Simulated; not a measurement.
## What strain does to K2S (antifluorite)

Antifluorite K2S, relaxed with r2SCAN. Space group Fm-3m (No. 225), cubic; conventional cell a = 7.406 Å, 33.84 Å³ an atom. S has 8 K at 3.21 Å; K has 4 S at 3.21 Å.

The axes x, y and z are those of this cell:
```
CELL_PARAMETERS angstrom
0.00000 3.70276 3.70276
3.70276 0.00000 3.70276
3.70276 3.70276 0.00000
ATOMIC_POSITIONS crystal
S 0.00000 0.00000 0.00000
K 0.25000 0.25000 0.25000
K 0.75000 0.75000 0.75000
```

Unstrained: With PBE the valence top lies at X and the conduction bottom at Γ, 2.381 eV higher; the smallest vertical gap, at Γ, is 2.577 eV. The r2SCAN gap is indirect, 2.754 eV (X to Γ), below the direct gap of 2.951 eV at Γ. HSE06 gives an indirect gap of 3.309 eV, from X to Γ; the least direct gap is 3.496 eV at Γ. Meshes: PBE 6×6×6, r2SCAN 6×6×6, HSE06 4×4×4. Strains are changes of length per length, and xy shears are angles. After each strain the atoms were relaxed again with r2SCAN within the symmetry that the strain leaves, so tilts or polar shifts that break it weren't tested; points keep the names that they have in the unstrained zone. (Simulation; spin polarisation is off.)

Changes of the least gap in eV (an overlap counts as a negative gap):
```csv
strain,volume change (%),space group,PBE,r2SCAN,HSE06,"energy rise, r2SCAN (meV/atom)"
uniaxial +1.0 % along x,+1.0,I4/mmm,-0.034,-0.034,-0.037,0.4
"xy shear, engineering strain (angle) -2.0 %",0.0,Immm,-0.018,-0.018,-0.017,0.4
uniaxial +1.0 % along [111],+1.0,R-3m,-0.030,-0.031,-0.033,0.3
isotropic +3.0 % on every length,+9.3,Fm-3m,-0.221,-0.218,-0.248,15.5
"epitaxial -1.0 % in the plane normal to [111], free normal strain +0.91 %",-1.1,R-3m,+0.016,+0.015,+0.020,0.7
```

Uniaxial +1.0 % along x, other directions held. HSE06: the gap goes from 3.309 to 3.272 eV (-0.037 eV). Stress change with r2SCAN, compression positive: xx -0.35, yy -0.12, zz -0.12 GPa.

Xy shear, engineering strain (angle) -2.0 %. HSE06: the gap goes from 3.309 to 3.292 eV (-0.017 eV); the X points, equivalent before, split by 17 meV, and the valence top lies at those like (1/2, 1/2, 0). Stress change with r2SCAN, compression positive: xx 0.00, yy 0.00, zz 0.00, xy +0.18 GPa.

Uniaxial +1.0 % along [111], other directions held. HSE06: the gap goes from 3.309 to 3.276 eV (-0.033 eV). Stress change with r2SCAN, compression positive: xx -0.20, yy -0.20, zz -0.20, xy -0.07, xz -0.07, yz -0.07 GPa.

Isotropic +3.0 % on every length. HSE06: the gap goes from 3.309 to 3.061 eV (-0.248 eV). Stress change with r2SCAN, compression positive: xx -1.47, yy -1.47, zz -1.47 GPa. For HSE06, dE_g/d ln V = -2.8 eV over this step.

Epitaxial -1.0 % in the plane normal to [111], free normal strain +0.91 %. HSE06: the gap goes from 3.309 to 3.329 eV (+0.020 eV). Stress change with r2SCAN, compression positive: xx +0.23, yy +0.23, zz +0.23, xy -0.12, xz -0.12, yz -0.12 GPa.

The meshes of the hybrids are coarse, so their gaps aren't converged to the digits shown.

Wall time of the runs with 3 atoms in the input: PBE single point (6 runs), 1.2 to 3 s each; r2SCAN single point (6 runs), 3.2 to 7.2 s each; HSE06 single point (6 runs), 40 to 55 s each. They ran on 2 threads (processor not recorded). Launch command: `dft run input.yaml --threads 2 --pin off --max-ram 2211MiB --backend cpu --events-out ev --progress --plain --runs-dir out`. The times give a sense of scale, and aren't a controlled comparison. The program was a development build.
